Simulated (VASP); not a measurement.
# HfB12 (Fm-3m) in VASP: settings compared, part 2 of 2

VASP 6.6.1. Earlier steps stand in the parts before.

## (3) Electric field gradients, r2SCAN

Input file POSCAR:

```
HfB12
1.0
    0.0000000000      3.6850755331      3.6850755331
    3.6850755331      0.0000000000      3.6850755331
    3.6850755331      3.6850755331      0.0000000000
Hf B
1 12
Direct
    0.0000000000      0.0000000000      0.0000000000
    0.5000000000      0.8394694820      0.5000000000
    0.8394694820      0.5000000000      0.5000000000
    0.5000000000      0.8394694820      0.1605305180
    0.1605305180      0.5000000000      0.8394694820
    0.8394694820      0.5000000000      0.1605305180
    0.5000000000      0.5000000000      0.8394694820
    0.1605305180      0.8394694820      0.5000000000
    0.5000000000      0.1605305180      0.8394694820
    0.5000000000      0.5000000000      0.1605305180
    0.8394694820      0.1605305180      0.5000000000
    0.1605305180      0.5000000000      0.5000000000
    0.5000000000      0.1605305180      0.5000000000
```

Input file INCAR.step1:

```
SYSTEM = HfB12
PREC = Accurate ; ENCUT = 520
ISMEAR = -1 ; SIGMA = 0.05
LREAL = .False. ; LASPH = .True.
NELM = 80 ; NBANDS = 35
GGA = PE ; ALGO = Normal
EDIFF = 1E-4 ; LWAVE = .True.
LCHARG = .False.
```

Input file INCAR.step2:

```
SYSTEM = HfB12
PREC = Accurate ; ENCUT = 520
EDIFF = 1E-8 ; ISMEAR = -1
SIGMA = 0.05 ; LREAL = .False.
LASPH = .True. ; NELM = 80
ALGO = Normal ; ISIF = 2
LWAVE = .False. ; LCHARG = .False.
METAGGA = R2SCAN ; LMIXTAU = .True.
LEFG = .True. ; NBANDS = 35
ISTART = 1
```

Input file KPOINTS:

```
Automatic mesh
0
Gamma
  8 8 8
  0 0 0
```

Potentials or basis: VASP PAW PBE potentials, release 64 (Hf_pv, B).

Run with:

```
> cat potpaw_PBE.64/Hf_pv/POTCAR potpaw_PBE.64/B/POTCAR > POTCAR
> cp INCAR.step1 INCAR
> mpirun -np 1 vasp_std > vasp.out
> cp INCAR.step2 INCAR
> mpirun -np 1 vasp_std > vasp.out
```

OUTCAR:

```text
SYSTEM = HfB12
   PREC = Accurate
   ENCUT = 520
   EDIFF = 1E-8
   ISMEAR = -1
   LREAL = .False.
   LASPH = .True.
   NELM = 80
   ISIF = 2
   METAGGA = R2SCAN
   ISTART = 1

 ion  position               nearest neighbor table
   1  0.000  0.000  0.000-   4 2.74   5 2.74   6 2.74   8 2.74   9 2.74  11 2.74   2 2.74   3 2.74
                             8 2.74  11 2.74  12 2.74  13 2.74   3 2.74   5 2.74   6 2.74   7 2.74
   2  0.500  0.839  0.500-  13 1.67   4 1.77   7 1.77   8 1.77   3 1.77   1 2.74   1 2.74
   3  0.839  0.500  0.500-  12 1.67   6 1.77   7 1.77  11 1.77   2 1.77   1 2.74   1 2.74
   4  0.500  0.839  0.161-   9 1.67   6 1.77   8 1.77   2 1.77  10 1.77   1 2.74   1 2.74
   5  0.161  0.500  0.839-   6 1.67   7 1.77   8 1.77   9 1.77  12 1.77   1 2.74   1 2.74
   6  0.839  0.500  0.161-   5 1.67   4 1.77   3 1.77  10 1.77  11 1.77   1 2.74   1 2.74
   7  0.500  0.500  0.839-  10 1.67   3 1.77   5 1.77   9 1.77   2 1.77   1 2.74   1 2.74
   8  0.161  0.839  0.500-  11 1.67   4 1.77   5 1.77   2 1.77  12 1.77   1 2.74   1 2.74
   9  0.500  0.161  0.839-   4 1.67   5 1.77   7 1.77  11 1.77  13 1.77   1 2.74   1 2.74
  10  0.500  0.500  0.161-   7 1.67   6 1.77   4 1.77  12 1.77  13 1.77   1 2.74   1 2.74
  11  0.839  0.161  0.500-   8 1.67   6 1.77   3 1.77   9 1.77  13 1.77   1 2.74   1 2.74
  12  0.161  0.500  0.500-   3 1.67   5 1.77   8 1.77  10 1.77  13 1.77   1 2.74   1 2.74
  13  0.500  0.161  0.500-   2 1.67   9 1.77  10 1.77  11 1.77  12 1.77   1 2.74   1 2.74

  LATTYP: Found a face centered cubic cell.
 ALAT       =     7.3701510662

  Lattice vectors:

 A1 = (   0.0000000000,   3.6850755331,   3.6850755331)
 A2 = (   3.6850755331,   0.0000000000,   3.6850755331)
 A3 = (   3.6850755331,   3.6850755331,   0.0000000000)

Analysis of symmetry for initial positions (statically):
=====================================================================
 Subroutine PRICEL returns:
 Original cell was already a primitive cell.

 Routine SETGRP: Setting up the symmetry group for a
 face centered cubic supercell.

 Subroutine GETGRP returns: Found 48 space group operations
 (whereof 48 operations were pure point group operations)
 out of a pool of 48 trial point group operations.

The static configuration has the point symmetry O_h .

Analysis of symmetry for dynamics (positions and initial velocities):
=====================================================================
 Subroutine PRICEL returns:
 Original cell was already a primitive cell.

 Routine SETGRP: Setting up the symmetry group for a
 face centered cubic supercell.

 Subroutine GETGRP returns: Found 48 space group operations
 (whereof 48 operations were pure point group operations)
 out of a pool of 48 trial point group operations.

The dynamic configuration has the point symmetry O_h .

 Subroutine INISYM returns: Found 48 space group operations
 (whereof 48 operations are pure point group operations),
 and found     1 'primitive' translations

----------------------------------------------------------------------------------------

[... 1079 lines left out ...]
     35      14.0434      0.00000

 [... further k-points ...]

------------------------ aborting loop because EDIFF is reached ----------------------------------------

  FORCE on cell =-STRESS in cart. coord.  units (eV):
  Direction    XX          YY          ZZ          XY          YZ          ZX
  --------------------------------------------------------------------------------------
  -------------------------------------------------------------------------------------
  Total       -0.0638654     -0.0638654     -0.0638654     -0.0000000     -0.0000000      0.0000000
  in kB       -1.0223674     -1.0223674     -1.0223674     -0.0000000     -0.0000000      0.0000000
  external PRESSURE =      -1.0223674 kB  Pullay stress =       0.0000000 kB

 VOLUME and BASIS-vectors are now :
 -----------------------------------------------------------------------------
  energy-cutoff  :      520.00
  volume of cell :      100.09
      direct lattice vectors                 reciprocal lattice vectors
     0.000000000  3.685075533  3.685075533    -0.135682429  0.135682429  0.135682429
     3.685075533  0.000000000  3.685075533     0.135682429 -0.135682429  0.135682429
     3.685075533  3.685075533  0.000000000     0.135682429  0.135682429 -0.135682429

 POSITION                                       TOTAL-FORCE (eV/Angst)
 -----------------------------------------------------------------------------------
      0.00000      0.00000      0.00000        -0.000000     -0.000000     -0.000000
      4.93605      3.68508      4.93605         0.013574     -0.000000      0.013574
      3.68508      4.93605      4.93605        -0.000000      0.013574      0.013574
      3.68508      2.43410      4.93605        -0.000000     -0.013574      0.013574
      4.93605      3.68508      2.43410         0.013574     -0.000000     -0.013574
      2.43410      3.68508      4.93605        -0.013574     -0.000000      0.013574
      4.93605      4.93605      3.68508         0.013574      0.013574      0.000000
      4.93605      2.43410      3.68508         0.013574     -0.013574      0.000000
      3.68508      4.93605      2.43410        -0.000000      0.013574     -0.013574
      2.43410      2.43410      3.68508        -0.013574     -0.013574     -0.000000
      2.43410      4.93605      3.68508        -0.013574      0.013574      0.000000
      3.68508      2.43410      2.43410        -0.000000     -0.013574     -0.013574
      2.43410      3.68508      2.43410        -0.013574     -0.000000     -0.013574
 -----------------------------------------------------------------------------------
    total drift:                               -0.000000     -0.000000      0.000000

  FREE ENERGIE OF THE ION-ELECTRON SYSTEM (eV)
  ---------------------------------------------------
  free  energy   TOTEN  =      -135.8541947215 eV

  energy  without entropy=     -135.8511656309  energy(sigma->0) =     -135.85268018

 Electric field gradients (V/A^2)
---------------------------------------------------------------------
 ion       V_xx      V_yy      V_zz      V_xy      V_xz      V_yz
---------------------------------------------------------------------
   1      -0.000     0.000    -0.000    -0.000    -0.000    -0.000
   2       0.346    -0.692     0.346     0.000   -13.037     0.000
   3      -0.692     0.346     0.346     0.000     0.000   -13.037
   4      -0.692     0.346     0.346     0.000     0.000    13.037
   5       0.346    -0.692     0.346     0.000    13.037     0.000
   6       0.346    -0.692     0.346     0.000    13.037     0.000
   7       0.346     0.346    -0.692   -13.037     0.000     0.000
   8       0.346     0.346    -0.692    13.037     0.000     0.000
   9      -0.692     0.346     0.346     0.000     0.000    13.037
  10       0.346     0.346    -0.692   -13.037     0.000     0.000
  11       0.346     0.346    -0.692    13.037     0.000     0.000
  12      -0.692     0.346     0.346     0.000     0.000   -13.037
  13       0.346    -0.692     0.346     0.000   -13.037     0.000
---------------------------------------------------------------------

 Electric field gradients after diagonalization (V/A^2)
 (convention: |V_zz| > |V_xx| > |V_yy|)
----------------------------------------------------------------------
 ion       V_xx      V_yy      V_zz     asymmetry (V_yy - V_xx)/ V_zz
----------------------------------------------------------------------
   1       0.000     0.000    -0.000       0.000
   2     -12.691    -0.692    13.383       0.897
   3     -12.691    -0.692    13.383       0.897
   4     -12.691    -0.692    13.383       0.897
   5     -12.691    -0.692    13.383       0.897
   6     -12.691    -0.692    13.383       0.897
   7     -12.691    -0.692    13.383       0.897
   8     -12.691    -0.692    13.383       0.897
   9     -12.691    -0.692    13.383       0.897
  10     -12.691    -0.692    13.383       0.897
  11     -12.691    -0.692    13.383       0.897
  12     -12.691    -0.692    13.383       0.897
  13     -12.691    -0.692    13.383       0.897
----------------------------------------------------------------------

           NMR quadrupolar parameters

 Cq : quadrupolar parameter    Cq=e*Q*V_zz/h
 eta: asymmetry parameters     (V_yy - V_xx)/ V_zz
 Q  : nuclear electric quadrupole moment in mb (millibarn)
----------------------------------------------------------------------
 ion       Cq(MHz)       eta       Q (mb)
----------------------------------------------------------------------
   1      -0.000       0.000       1.000
   2       0.032       0.897       1.000
   3       0.032       0.897       1.000
   4       0.032       0.897       1.000
   5       0.032       0.897       1.000
   6       0.032       0.897       1.000
   7       0.032       0.897       1.000
   8       0.032       0.897       1.000
   9       0.032       0.897       1.000
  10       0.032       0.897       1.000
  11       0.032       0.897       1.000
  12       0.032       0.897       1.000
  13       0.032       0.897       1.000
----------------------------------------------------------------------
```

Wall time 12 min (1 thread of Intel Xeon Platinum 8375C at 2.90GHz (Ice Lake), shared host); peak memory 0.3 GiB.

Results:

* Free energy: -135.8542 eV
* Pressure: -0.1 GPa
* Largest force: 0.019 eV/Å
* Band gap on the k mesh: none (metal or under the smearing width)

Forces in eV/Å, atoms in the order of the input:
```
Hf   0.000  0.000  0.000
B    0.014  0.000  0.014
B    0.000  0.014  0.014
B    0.000 -0.014  0.014
B    0.014  0.000 -0.014
B   -0.014  0.000  0.014
B    0.014  0.014  0.000
B    0.014 -0.014  0.000
B    0.000  0.014 -0.014
B   -0.014 -0.014  0.000
B   -0.014  0.014  0.000
B    0.000 -0.014 -0.014
B   -0.014  0.000 -0.014
```

Electric field gradients, principal values (V/Å²):
```
atom     Vxx      Vyy     Vzz
1 Hf   0.000    0.000   0.000
 2 B  -0.692  -12.691  13.383
 3 B  -0.692  -12.691  13.383
 4 B  -0.692  -12.691  13.383
 5 B  -0.692  -12.691  13.383
 6 B  -0.692  -12.691  13.383
 7 B  -0.692  -12.691  13.383
 8 B  -0.692  -12.691  13.383
 9 B  -0.692  -12.691  13.383
10 B  -0.692  -12.691  13.383
11 B  -0.692  -12.691  13.383
12 B  -0.692  -12.691  13.383
13 B  -0.692  -12.691  13.383
```

Caveat: the PAW data sets were made with another functional, which shifts forces and pressure a little. Spin-orbit coupling is left out, which matters for the levels of Hf.
